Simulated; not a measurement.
**P, hcp: geometry optimisation**

Computed with DFT, PBEsol, plane waves (420 eV) with PAW, scalar-relativistic. (PAW data from PBE, frozen cores regenerated.)

k-point mesh 13×13×7, Fermi-Dirac smearing 0.1 eV, no spin polarisation. Cell and atoms relax.

Starting structure:

```yaml
crystal:
  lattice:
    - [2.78185738, 0.0, 0.0]
    - [-1.39092869, 2.4091591608, 0.0]
    - [0.0, 0.0, 4.5427731016]
  atoms:
    - { symbol: P, position: [0.3333333333, 0.6666666667, 0.25] }
    - { symbol: P, position: [0.6666666667, 0.3333333333, 0.75] }
hamiltonian:
  xc: pbesol
  pseudopotentials:
    kind: paw
    paw:
      P: "pseudopotentials/P.paw"
basis:
  ecutwfc: 420
  fft_grid_basis: typed
kpoints:
  mp_grid: { grid: [13, 13, 7], shift: [0, 0, 0] }
magnetization:
  spin_polarized: false
scf:
  occupations: { method: fermi_dirac, width: 0.1 }
relax:
  max_steps: 60
  f_tol: 0.01
  cell: {}
output:
  write_density: true
  write_potential: true
  elf: true
  volumetric_format: npy
```

Q: The pressure at the start is -7.9 GPa. By how much does the volume change?

A: From 15.22 to 14.48 Å³ per atom, -4.8 %. The final cell has a = 3.234 Å, c = 3.198 Å (c/a = 0.989).

The cell has left the hcp structure type; it ends in P6_3/mmc.

Q: How much energy does the relaxation gain?

A: 418.9 meV per atom.

Time and hardware: the PBEsol relaxation behind this (2 atoms in its input) took 8.7 s of wall time on 2 threads of Intel Xeon 6975P-C (Granite Rapids). The host was shared, so the time is rough. The program was a development build.
